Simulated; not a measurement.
Lu on a Yb site in YbGe2Pd2

All numbers are calculated (PBEsol, no spin polarisation, no spin-orbit coupling; PAW set soft_2, 420 eV, k-mesh 3×3×3), not measured.

The relaxed host crystal (no gap at this level of theory):

```yaml
crystal:
  lattice:
    - [-2.10263, 2.10263, 5.07704]
    - [2.10263, -2.10263, 5.07704]
    - [2.10263, 2.10263, -5.07704]
  atoms:
    - { symbol: Yb, position: [0.00000, 0.00000, 0.00000] }
    - { symbol: Pd, position: [0.75000, 0.25000, 0.50000] }
    - { symbol: Pd, position: [0.25000, 0.75000, 0.50000] }
    - { symbol: Ge, position: [0.37986, 0.37986, 0.00000] }
    - { symbol: Ge, position: [0.62014, 0.62014, 0.00000] }
```

Supercell of 25 atoms, rows of the matrix [[-1,0,-2],[0,-2,-1],[-1,1,1]] times the cell vectors; Lu on a Yb site at (0.000, 0.000, 0.000) in fractions of the cell above. Atoms are relaxed at the host's cell. The cell loses 1 of its 5 Yb, so this is a heavily doped crystal.

**Question.** How does the lattice relax around the defect?

**Answer.** Distances from the Lu atom (Å), by shell of the perfect crystal:

| shell | perfect crystal | relaxed, charge 0 |
| --- | --- | --- |
| 8 Ge | 3.21 | 3.22 |

```csv
charge,gap of the cell on the mesh (eV)
0,0.00
```

Formation energy of the neutral defect: 0.08 eV, taking atoms from and to the elements' standard states (no corrections for gases), so it belongs to those chemical potentials alone.

Caveats: 4f shell without a U, which puts 4f levels too near the Fermi level; small supercell, so energies and levels can be off by tenths of an eV; the atoms kept the symmetry of the start, so a distorted state could lie lower.

Wall time of the runs, where recorded: PBEsol single point (25 atoms), 20 s; PBEsol cell relaxation (2 runs, 5 atoms), 22 to 51 s each; PBEsol relaxation (25 atoms), 48 s. They ran on 8 threads of Intel Xeon Platinum 8175M (Skylake/Cascade Lake). Launch command: `dft run input.yaml --threads 8 --pin off --max-ram 14336MiB --backend cpu --events-out ev --progress --plain --runs-dir out`. This isn't a like-for-like benchmark. The machines were shared, and the program was a development build.
